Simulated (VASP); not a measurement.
# P (Fm-3m) in VASP: density of states with PBE

Aim: the density of states of P with PBE.

All numbers are computed with VASP 6.6.1; they aren't measurements. Logs are shortened: lines on timing, memory, paths and dates and some standing lists are left out, and cuts for length are marked.

### 1 Starting point

The structure is cubic, space group Fm-3m (No. 225). The conventional cell has a = 3.876 Å, b = 3.876 Å, c = 3.876 Å, α = 90.00°, β = 90.00°, γ = 90.00°. P (site symmetry m-3m) is surrounded by 12 P at 2.74 Å.

This isn't the form of P at room conditions, which is orthorhombic.

### 2 Density of states, PBE

Input file POSCAR:

```
P
1.0
    0.0000000000      1.9378718222      1.9378718222
    1.9378718222      0.0000000000      1.9378718222
    1.9378718222      1.9378718222      0.0000000000
P
1
Direct
    0.0000000000      0.0000000000      0.0000000000
```

Input file INCAR.step1:

```
SYSTEM = P
ALGO = Normal
EDIFF = 1E-7
ENCUT = 520
GGA = PE
ISIF = 2
ISMEAR = -1
LASPH = .TRUE.
LCHARG = .TRUE.
LREAL = .FALSE.
LWAVE = .FALSE.
NBANDS = 8
NELM = 80
PREC = Accurate
SIGMA = 0.05
```

Input file KPOINTS.step1:

```
k-points
0
G
  20 20 20
  0 0 0
```

Input file INCAR.step2:

```
SYSTEM = P
ALGO = Normal
EDIFF = 1E-7
ENCUT = 520
GGA = PE
ICHARG = 11
ISIF = 2
ISMEAR = -5
LASPH = .TRUE.
LCHARG = .FALSE.
LORBIT = 11
LREAL = .FALSE.
LWAVE = .FALSE.
NEDOS = 2001
NELM = 80
PREC = Accurate
SIGMA = 0.05
```

Input file KPOINTS.step2:

```
k-points
0
G
  30 30 30
  0 0 0
```

Potentials or basis: VASP PAW PBE potentials, release 64 (P).

Run with:

```sh
> cat potpaw_PBE.64/P/POTCAR > POTCAR
> cp INCAR.step1 INCAR
> cp KPOINTS.step1 KPOINTS
> mpirun -np 1 vasp_std > vasp.out
> cp INCAR.step2 INCAR
> cp KPOINTS.step2 KPOINTS
> mpirun -np 1 vasp_std > vasp.out
```

OUTCAR:

```text
SYSTEM = P
   EDIFF = 1E-7
   ENCUT = 520
   GGA = PE
   ICHARG = 11
   ISIF = 2
   ISMEAR = -5
   LASPH = .TRUE.
   LORBIT = 11
   LREAL = .FALSE.
   NELM = 80
   PREC = Accurate

 ion  position               nearest neighbor table
   1  0.000  0.000  0.000-

  LATTYP: Found a face centered cubic cell.
 ALAT       =     3.8757436444

  Lattice vectors:

 A1 = (   0.0000000000,   1.9378718222,   1.9378718222)
 A2 = (   1.9378718222,   0.0000000000,   1.9378718222)
 A3 = (   1.9378718222,   1.9378718222,   0.0000000000)

Analysis of symmetry for initial positions (statically):
=====================================================================
 Subroutine PRICEL returns:
 Original cell was already a primitive cell.

 Routine SETGRP: Setting up the symmetry group for a
 face centered cubic supercell.

 Subroutine GETGRP returns: Found 48 space group operations
 (whereof 48 operations were pure point group operations)
 out of a pool of 48 trial point group operations.

The static configuration has the point symmetry O_h .

Analysis of symmetry for dynamics (positions and initial velocities):
=====================================================================
 Subroutine PRICEL returns:
 Original cell was already a primitive cell.

 Routine SETGRP: Setting up the symmetry group for a
 face centered cubic supercell.

 Subroutine GETGRP returns: Found 48 space group operations
 (whereof 48 operations were pure point group operations)
 out of a pool of 48 trial point group operations.

The dynamic configuration has the point symmetry O_h .

 Subroutine INISYM returns: Found 48 space group operations
 (whereof 48 operations are pure point group operations),
 and found     1 'primitive' translations

----------------------------------------------------------------------------------------

                                     Primitive cell

  volume of cell :      14.5548

  direct lattice vectors                    reciprocal lattice vectors
     0.000000000  1.937871822  1.937871822    -0.258015001  0.258015001  0.258015001
     1.937871822  0.000000000  1.937871822     0.258015001 -0.258015001  0.258015001
     1.937871822  1.937871822  0.000000000     0.258015001  0.258015001 -0.258015001

  length of vectors
     2.740564613  2.740564613  2.740564613     0.446895091  0.446895091  0.446895091

  position of ions in fractional coordinates (direct lattice)
     0.000000000  0.000000000  0.000000000

  ion indices of the primitive-cell ions
   primitive index   ion index
                 1           1

----------------------------------------------------------------------------------------

 KPOINTS: k-points

Automatic generation of k-mesh.
 Grid dimensions read from file:
 generate k-points for:   30   30   30

 Generating k-lattice:

  Cartesian coordinates                     Fractional coordinates (reciprocal lattice)
    -0.008600500  0.008600500  0.008600500     0.033333333  0.000000000  0.000000000
     0.008600500 -0.008600500  0.008600500     0.000000000  0.033333333  0.000000000
     0.008600500  0.008600500 -0.008600500     0.000000000  0.000000000  0.033333333

  Length of vectors
     0.014896503  0.014896503  0.014896503

  Shift w.r.t. Gamma in fractional coordinates (k-lattice)
     0.000000000  0.000000000  0.000000000

 TETIRR: Found   3593 inequivalent tetrahedra from   162000

 Subroutine IBZKPT returns following result:
 ===========================================

 Found    752 irreducible k-points:

 Following reciprocal coordinates:
            Coordinates               Weight
  0.000000  0.000000  0.000000      1.000000
  0.033333  0.000000  0.000000      8.000000
  0.066667  0.000000  0.000000      8.000000
  0.100000  0.000000  0.000000      8.000000
  0.133333  0.000000  0.000000      8.000000
  0.166667  0.000000  0.000000      8.000000
[... 16 lines left out ...]
  0.233333  0.033333  0.000000     24.000000
  0.266667  0.033333  0.000000     24.000000
 [... further k-points ...]
   k-points           NKPTS =    752   k-points in BZ     NKDIM =    752   number of bands    NBANDS=      6
   number of dos      NEDOS =   2001   number of ions     NIONS =      1
   total plane-waves  NPLWV =   8000
   dimension x,y,z NGX =    20 NGY =   20 NGZ =   20
   dimension x,y,z NGXF=    40 NGYF=   40 NGZF=   40
   ions per type =               1
   NGX,Y,Z   is equivalent  to a cutoff of  12.13, 12.13, 12.13 a.u.
   NGXF,Y,Z  is equivalent  to a cutoff of  24.26, 24.26, 24.26 a.u.
 SYSTEM =  P
   PREC   = accura    normal or accurate (medium, high low for compatibility)
   ISTART =      0    job   : 0-new  1-cont  2-samecut
   ICHARG =     11    charge: 1-file 2-atom 10-const
   ISPIN  =      1    spin polarized calculation?
   LNONCOLLINEAR =      F non collinear calculations
   LSORBIT =      F    spin-orbit coupling
   LASPH  =      T    aspherical Exc in radial PAW
   ENCUT  =  520.0 eV  38.22 Ry    6.18 a.u.   5.10  5.10  5.10*2*pi/ulx,y,z
   NELM   =     80;   NELMIN=  2; NELMDL=  0     # of ELM steps
   EDIFF  = 0.1E-06   stopping-criterion for ELM
   LREAL  =      F    real-space projection
   EDIFFG = 0.1E-05   stopping-criterion for IOM
   NSW    =      0    number of steps for IOM
   IBRION =     -1    ionic relax: 0-MD 1-quasi-New 2-CG
   NFREE  =      0    steps in history (QN), initial steepest desc. (CG)
   ISIF   =      2    stress and relaxation
   ISYM   =      2    0-nonsym 1-usesym 2-fastsym
   POTIM  = 0.5000    time-step for ionic-motion
   TEBEG  =    0.0;   TEEND  =   0.0 temperature during run
   PSTRESS=    0.0 pullay stress
   NELECT =       5.0000    total number of electrons
   NUPDOWN=      -1.0000    fix difference up-down
   EMIN   =  10.00;   EMAX   =-10.00  energy-range for DOS
   EFERMI =   0.00;   METHOD = LEGACY
   ISMEAR =    -5;   SIGMA  =   0.05  broadening in eV -4-tet -1-fermi 0-gaus
   EFERMI_NEDOS =   21; number of points for ismear=-14 and -15
   IALGO  =     38    algorithm
   IMIX   =      4    mixing-type and parameters
     AMIX     =   0.40;   BMIX     =  1.00
     AMIX_MAG =   1.60;   BMIX_MAG =  1.00
  volume/ion in A,a.u.               =      14.55        98.22
  Fermi-wavevector in a.u.,A,eV,Ry     =   1.146559  2.166683 17.886189  1.314598
  Thomas-Fermi vector in A             =   2.283243
   LORBIT       =     11    0 simple, 1 ext, 2 COOP (PROOUT), +10 PAW based schemes
   GGA     = PE    functional components
   LHFCALC =     F    Hartree Fock is set to
   AEXX    =    0.0000 exact exchange contribution
   IVDW    =     0    specifies the selected vdW correction
   LEPSILON=     F    determine dielectric tensor
   LRPA    =     F    only Hartree local field effects (RPA)
 non-spin polarized calculation
 Fermi weights with tetrahedron method with Bloechl corrections
  energy-cutoff  :      520.00
  volume of cell :       14.55
 maximum number of plane-waves:       403

 number of electron       5.0000000 magnetization

 Free energy of the ion-electron system (eV)
  ---------------------------------------------------
  ext. energy  EPLUGINS =         0.00000000
  ---------------------------------------------------
  free energy    TOTEN  =        -4.51706980 eV

  energy without entropy =       -4.51706980  energy(sigma->0) =       -4.51706980

 E-fermi :   9.7824     XC(G=0): -11.4798

 val. band max:        9.8190971077   @ k =   0.4667   0.2667   0.0667
 cond. band min:       9.6483251802   @ k =   0.4000   0.2667   0.1333
 fundamental gap:     -0.1707719276
 Fermi energy:         9.7823799650

 k-point     1 :       0.0000    0.0000    0.0000
  band No.  band energies     occupation
      1      -6.5528      2.00000
      2      16.5526      0.00000
      3      16.5526      0.00000
      4      16.5526      0.00000
      5      21.2026      0.00000
      6      21.2026      0.00000

 k-point     2 :       0.0333    0.0000    0.0000
  band No.  band energies     occupation
      1      -6.5218      2.00000
      2      16.2710      0.00000
      3      16.5036      0.00000
      4      16.5036      0.00000
      5      21.2380      0.00000
      6      21.2845      0.00000

 k-point     3 :       0.0667    0.0000    0.0000
  band No.  band energies     occupation
      1      -6.4286      2.00000
      2      15.5250      0.00000
      3      16.3683      0.00000
      4      16.3683      0.00000
      5      21.2910      0.00000
      6      21.5124      0.00000

 k-point     4 :       0.1000    0.0000    0.0000
  band No.  band energies     occupation
      1      -6.2736      2.00000
      2      14.4946      0.00000
      3      16.1745      0.00000
      4      16.1745      0.00000
      5      21.2937      0.00000
      6      21.8369      0.00000

 k-point     5 :       0.1333    0.0000    0.0000
  band No.  band energies     occupation
      1      -6.0568      2.00000
      2      13.3150      0.00000
      3      15.9512      0.00000
      4      15.9512      0.00000
      5      21.2349      0.00000
      6      22.1797      0.00000

 k-point     6 :       0.1667    0.0000    0.0000
  band No.  band energies     occupation
      1      -5.7789      2.00000
      2      12.0664      0.00000
      3      15.7212      0.00000
      4      15.7212      0.00000
      5      21.1337      0.00000
      6      22.4272      0.00000

 k-point     7 :       0.2000    0.0000    0.0000
  band No.  band energies     occupation
      1      -5.4403      2.00000
      2      10.7950     -0.04661
      3      15.5001      0.00000
      4      15.5001      0.00000
      5      21.0126      0.00000
      6      22.4614      0.00000

 k-point     8 :       0.2333    0.0000    0.0000
  band No.  band energies     occupation
      1      -5.0420      2.00000
      2       9.5287      1.50385
      3      15.2973      0.00000
      4      15.2973      0.00000
      5      20.8890      0.00000
      6      22.2683      0.00000
[... 91 lines left out ...]
 k-point    19 :       0.1000    0.0333    0.0000
  band No.  band energies     occupation
      1      -6.3045      2.00000
      2      14.8570      0.00000
      3      15.8943      0.00000
      4      16.3416      0.00000
      5      20.8964      0.00000
      6      21.8946      0.00000

 k-point    20 :       0.1333    0.0333    0.0000
  band No.  band energies     occupation
      1      -6.1083      2.00000
      2      13.7268      0.00000
      3      15.6321      0.00000
      4      16.1828      0.00000
      5      20.9820      0.00000
      6      22.0758      0.00000

 k-point    21 :       0.1667    0.0333    0.0000
  band No.  band energies     occupation
      1      -5.8508      2.00000
      2      12.5013      0.00000
      3      15.3773      0.00000
      4      15.9813      0.00000
      5      21.0293      0.00000
      6      22.2214      0.00000

 k-point    22 :       0.2000    0.0333    0.0000
  band No.  band energies     occupation
      1      -5.5324      2.00000
      2      11.2375      0.00000
      3      15.1424      0.00000
      4      15.7628      0.00000
      5      21.0087      0.00000
      6      22.2356      0.00000

 k-point    23 :       0.2333    0.0333    0.0000
  band No.  band energies     occupation
      1      -5.1539      2.00000
      2       9.9696      0.59849
      3      14.9352      0.00000
      4      15.5439      0.00000
      5      20.9387      0.00000
      6      22.0490      0.00000

 k-point    24 :       0.2667    0.0333    0.0000
  band No.  band energies     occupation
      1      -4.7166      2.00000
      2       8.7184      2.03194
      3      14.7602      0.00000
      4      15.3349      0.00000
      5      20.8424      0.00000
      6      21.7333      0.00000

 [... further k-points ...]
[... 5 lines left out ...]
  --------------------------------------------------------------------------------------
  -------------------------------------------------------------------------------------
  Total       -0.0056606     -0.0056606     -0.0056606      0.0000000      0.0000000      0.0000000
  in kB       -0.6231198     -0.6231198     -0.6231198      0.0000000      0.0000000      0.0000000
  external PRESSURE =      -0.6231198 kB  Pullay stress =       0.0000000 kB

 VOLUME and BASIS-vectors are now :
 -----------------------------------------------------------------------------
  energy-cutoff  :      520.00
  volume of cell :       14.55
      direct lattice vectors                 reciprocal lattice vectors
     0.000000000  1.937871822  1.937871822    -0.258015001  0.258015001  0.258015001
     1.937871822  0.000000000  1.937871822     0.258015001 -0.258015001  0.258015001
     1.937871822  1.937871822  0.000000000     0.258015001  0.258015001 -0.258015001

 POSITION                                       TOTAL-FORCE (eV/Angst)
 -----------------------------------------------------------------------------------
      0.00000      0.00000      0.00000         0.000000      0.000000      0.000000
 -----------------------------------------------------------------------------------
    total drift:                                0.000000      0.000000     -0.000000

  FREE ENERGIE OF THE ION-ELECTRON SYSTEM (eV)
  ---------------------------------------------------
  free  energy   TOTEN  =        -4.5170698002 eV

  energy  without entropy=       -4.5170698002  energy(sigma->0) =       -4.51706980

 total charge

# of ion       s       p       d       tot
------------------------------------------
    1        1.167   1.145   0.000   2.313
```

Wall time 54 s (1 thread of AMD EPYC 7R43 (Zen 3), shared host); peak memory 0.13 GiB.

Results:

* Valence electrons inside the program's atomic spheres: P 2.31

States per cell in windows of 0.5 eV (zero at the Fermi level; states under -8 eV left out):
```csv
from (eV),total,P1_p,P1_s,P1_d
-8.0,0.14,0.01,0.06,0.00
-7.5,0.08,0.02,0.01,0.00
-7.0,0.10,0.03,0.01,0.00
-6.5,0.14,0.05,0.01,0.00
-6.0,0.21,0.07,0.01,0.00
-5.5,0.23,0.08,0.02,0.00
-5.0,0.21,0.07,0.03,0.00
-4.5,0.19,0.06,0.03,0.00
-4.0,0.20,0.07,0.02,0.00
-3.5,0.23,0.08,0.02,0.00
-3.0,0.20,0.07,0.02,0.00
-2.5,0.21,0.07,0.02,0.00
-2.0,0.22,0.08,0.02,0.00
-1.5,0.25,0.09,0.02,0.00
-1.0,0.24,0.09,0.02,0.00
-0.5,0.25,0.10,0.02,0.00
0.0,0.30,0.12,0.02,0.00
0.5,0.31,0.14,0.01,0.00
1.0,0.30,0.14,0.01,0.00
1.5,0.29,0.13,0.01,0.00
2.0,0.30,0.14,0.01,0.00
2.5,0.26,0.13,0.01,0.00
3.0,0.24,0.13,0.01,0.00
3.5,0.25,0.14,0.01,0.00
4.0,0.22,0.12,0.00,0.00
4.5,0.21,0.11,0.00,0.00
5.0,0.21,0.09,0.01,0.00
5.5,0.18,0.07,0.01,0.00
6.0,0.18,0.06,0.01,0.00
6.5,0.15,0.03,0.01,0.00
7.0,0.17,0.01,0.01,0.00
7.5,0.18,0.02,0.01,0.00
```

Caveat: tetrahedron occupations give inexact forces and stress in metals.
